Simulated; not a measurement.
## EuCo₂As₂ (ThCr2Si2-type structure)

Level of theory: DFT, PBE+U (U_eff = 6 eV on Eu 4f), scalar-relativistic, collinear spin; plane waves to 420 eV with PAW datasets, Γ-centred 10×10×10 mesh, 0.05 eV Gaussian smearing; PAW files: the program's generated set soft_2.

```
Eu Co As
1.0
    -1.98313    1.98313    5.68443
     1.98313   -1.98313    5.68443
     1.98313    1.98313   -5.68443
Eu Co As
1 2 2
Direct
  0.00000 0.00000 0.00000
  0.75000 0.25000 0.50000
  0.25000 0.75000 0.50000
  0.35680 0.35680 0.00000
  0.64320 0.64320 0.00000
```

The compound is reported in the structure type of the start.

Magnetic state: ferromagnetic, site spin moments Eu 6.94; Co 0.56 μB.

The run above is the reference. The same cell was run again with other input settings; several of them aren't fit for production, so the rows show the settings' effect and aren't properties of the material.

```tsv
keys changed	outcome	ΔE (meV/atom)	P (GPa)	gap on the mesh (eV)	cell moment (μB)	largest force component (eV/Å)	SCF iterations	rough core-seconds	new warnings
none (reference)	converged	0.0	0.0	metal	8.25	0.008	–	–	–
scf.initial_density.chi_scale: 0.3; scf.eigensolver.kind: "davidson"; hamiltonian.xc: "pbe" → "r2scan"	converged	–	-2.0	metal	8.53	0.467	32	400	cutoff below recommended
scf.mixing.preconditioner: "none"; basis.xc_grid: 4	converged	0.0	0.0	metal	8.25	0.008	31	270	–
scf.initial_density.chi_scale: 0.1	converged	0.0	0.0	metal	8.25	0.008	30	220	–
```

These changes also left energy (to 0.1 meV/atom), pressure, gap, moment and forces as in the reference: basis.xc_grid: 1; scf.algorithm: "density_mixing".

ΔE is the energy with the smearing extrapolated to zero. It is left out where the change alters the Hamiltonian or the spin treatment. The varied runs start from atomic densities (corrected by the program's trained start where that serves), with the default search for lower states unless a row changes it, while the reference went on from a saved state, so a magnet may end in another state whatever the setting.

**Question.** What happens with these changes: hamiltonian.dispersion: "d3bjatm"?

**Answer.** outcome converged, P (GPa) -3.2, gap on the mesh (eV) metal, cell moment (μB) 8.25, largest force component (eV/Å) 0.002, SCF iterations 30, rough core-seconds 230.

The pair part of a dispersion correction pulls inward (a three-body part mostly pushes out), and in metals and ionic crystals with large ions it often overbinds.

1 further run (cut off, refused for memory, with changed atoms or starts, or in doubt) is left out.

Of the reference: With a Hubbard U or exact exchange the result depends on the state in which the open shell ends, and a lower one can't be excluded. Scalar-relativistic only: spin–orbit splittings of the heavy atoms' levels are missing. Site moments are of spin, integrated over atomic spheres.

Hardware used for the timed runs behind this: 4 threads of Arm Neoverse V2. The hosts were shared with other jobs. The program was a development build.
